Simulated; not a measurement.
Computed with DFT PBE, scalar-relativistic, plane waves, PAW. Settings: cutoff 420 eV, Γ-centred meshes spaced at most about 0.3 Å⁻¹, and about 0.25 Å⁻¹ or finer for metals (2π included), Gaussian smearing. Spin is collinear.

All energies are static (0 K, no zero-point motion).

Two relaxed structures of GaCo:

A. (parallel moments up to 0.8 μB)

```
Ga Co
1.0
     2.77712    0.00000    0.00000
    -1.38856    2.40506    0.00000
     0.00000    0.00000    3.78678
Ga Co
1 1
Direct
  0.00000 0.00000 0.00000
  0.33333 0.66667 0.50000
```

B. (parallel moments up to 1.1 μB)

```
Ga Co
1.0
     0.00000    2.93430    2.93430
     2.93430    0.00000    2.93430
     2.93430    2.93430    0.00000
Ga Co
2 2
Direct
  0.50000 0.50000 0.50000
  0.75000 0.75000 0.75000
  0.00000 0.00000 0.00000
  0.25000 0.25000 0.25000
```

Problem. Which would you expect to be lower, and how large is the difference?

Solution. A is lower, by 224 meV/atom. A has space group P-6m2 (No. 187), 12.6 Å³/atom and no gap on its mesh; B has the NaTl (B32) type, space group Fd-3m (No. 227), 12.6 Å³/atom and no gap. Counting all near atoms (those within 1.25 times the shortest distance at each site; a plus sign parts nearer from farther groups), A has Ga 6+6, Co 6+6 and B has Ga 8+6, Co 8+6. In A, around Ga lie 6 Co at 2.48 Å and 6 Ga at 2.78 Å; Co has 6 Ga at 2.48 Å and 6 Co at 2.78 Å. In B, around Ga lie 4 Ga at 2.54 Å, 4 Co at 2.54 Å and 6 Co at 2.93 Å; Co has 4 Co at 2.54 Å, 4 Ga at 2.54 Å and 6 Ga at 2.93 Å. Both come from invented guesses. The lowest form computed isn't among them: it has the caesium chloride type, space group Pm-3m (No. 221), 12.0 Å³/atom, is reached from a cell as deposited in COD and lies 116 meV/atom below the best shown.

The magnetic state reached may not be the lowest. Cells relaxed within their symmetry can be saddle points. Some structure types and database cells were kept out of the candidates from the start, so a known form may be missing.
